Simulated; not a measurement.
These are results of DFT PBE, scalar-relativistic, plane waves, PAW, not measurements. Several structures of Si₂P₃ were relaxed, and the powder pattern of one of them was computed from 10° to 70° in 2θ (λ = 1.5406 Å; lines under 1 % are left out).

Cu Kα1 powder pattern (kinematic, no thermal factors).
```json
{"2θ (°)": "13.23", "relative intensity": "9"}
{"2θ (°)": "26.03", "relative intensity": "22"}
{"2θ (°)": "26.64", "relative intensity": "24"}
{"2θ (°)": "29.30", "relative intensity": "33"}
{"2θ (°)": "37.14", "relative intensity": "64"}
{"2θ (°)": "37.59", "relative intensity": "43"}
{"2θ (°)": "39.59", "relative intensity": "72"}
{"2θ (°)": "40.44", "relative intensity": "41"}
{"2θ (°)": "46.29", "relative intensity": "100"}
{"2θ (°)": "48.73", "relative intensity": "39"}
{"2θ (°)": "53.53", "relative intensity": "60"}
{"2θ (°)": "54.88", "relative intensity": "2"}
{"2θ (°)": "56.06", "relative intensity": "13"}
{"2θ (°)": "60.47", "relative intensity": "3"}
{"2θ (°)": "60.78", "relative intensity": "9"}
{"2θ (°)": "61.72", "relative intensity": "4"}
{"2θ (°)": "62.20", "relative intensity": "7"}
{"2θ (°)": "67.25", "relative intensity": "14"}
{"2θ (°)": "68.14", "relative intensity": "2"}
{"2θ (°)": "69.18", "relative intensity": "32"}
```

**Question.** Which structure gives it?
A.

```cif
data_structure
_symmetry_space_group_name_H-M 'C2/m'
_symmetry_Int_Tables_number 12
_cell_length_a 5.2496
_cell_length_b 4.8545
_cell_length_c 6.3173
_cell_angle_alpha 90.000
_cell_angle_beta 90.197
_cell_angle_gamma 90.000
_cell_volume 160.99
loop_
_atom_site_label
_atom_site_type_symbol
_atom_site_symmetry_multiplicity
_atom_site_Wyckoff_symbol
_atom_site_fract_x
_atom_site_fract_y
_atom_site_fract_z
_atom_site_occupancy
Si1 Si 4 i 0.20030 0.00000 0.20935 1
P1 P 4 i 0.76301 0.00000 0.18382 1
P2 P 2 d 0.50000 0.00000 0.50000 1
```

B.

```cif
data_structure
_symmetry_space_group_name_H-M 'P-4m2'
_symmetry_Int_Tables_number 115
_cell_length_a 3.4209
_cell_length_b 3.4209
_cell_length_c 6.6858
_cell_angle_alpha 90.000
_cell_angle_beta 90.000
_cell_angle_gamma 90.000
_cell_volume 78.24
loop_
_atom_site_label
_atom_site_type_symbol
_atom_site_symmetry_multiplicity
_atom_site_Wyckoff_symbol
_atom_site_fract_x
_atom_site_fract_y
_atom_site_fract_z
_atom_site_occupancy
Si1 Si 2 g 0.50000 0.00000 0.27143 1
P1 P 1 a 0.00000 0.00000 0.00000 1
P2 P 2 g 0.50000 0.00000 0.65512 1
```

C.

```cif
data_structure
_symmetry_space_group_name_H-M 'P-3m1'
_symmetry_Int_Tables_number 164
_cell_length_a 4.3012
_cell_length_b 4.3012
_cell_length_c 5.0246
_cell_angle_alpha 90.000
_cell_angle_beta 90.000
_cell_angle_gamma 120.000
_cell_volume 80.50
loop_
_atom_site_label
_atom_site_type_symbol
_atom_site_symmetry_multiplicity
_atom_site_Wyckoff_symbol
_atom_site_fract_x
_atom_site_fract_y
_atom_site_fract_z
_atom_site_occupancy
Si1 Si 2 d 0.33333 0.66667 0.23654 1
P1 P 1 a 0.00000 0.00000 0.00000 1
P2 P 2 d 0.33333 0.66667 0.75300 1
```

D.

```cif
data_structure
_symmetry_space_group_name_H-M 'R-3m:H'
_symmetry_Int_Tables_number 166
_cell_length_a 3.5905
_cell_length_b 3.5905
_cell_length_c 52.2695
_cell_angle_alpha 90.000
_cell_angle_beta 90.000
_cell_angle_gamma 120.000
_cell_volume 583.57
loop_
_atom_site_label
_atom_site_type_symbol
_atom_site_symmetry_multiplicity
_atom_site_Wyckoff_symbol
_atom_site_fract_x
_atom_site_fract_y
_atom_site_fract_z
_atom_site_occupancy
Si1 Si 6 c 0.00000 0.00000 0.72386 1
Si2 Si 6 c 0.00000 0.00000 0.87723 1
P1 P 6 c 0.66667 0.33333 0.70497 1
P2 P 6 c 0.66667 0.33333 0.85390 1
P3 P 6 c 0.00000 0.00000 0.76689 1
```

**Answer.** B. Its strongest line, at 2θ = 46.29°, has d = λ/(2 sin θ) = 1.960 Å and is the (1 1 2) reflection of the conventional P-4m2 cell with a = 3.421 Å, c = 6.686 Å. The others have their strongest lines at 37.0° (A); 42.0° (C); 31.8° (D).

The cells needn't be stable.
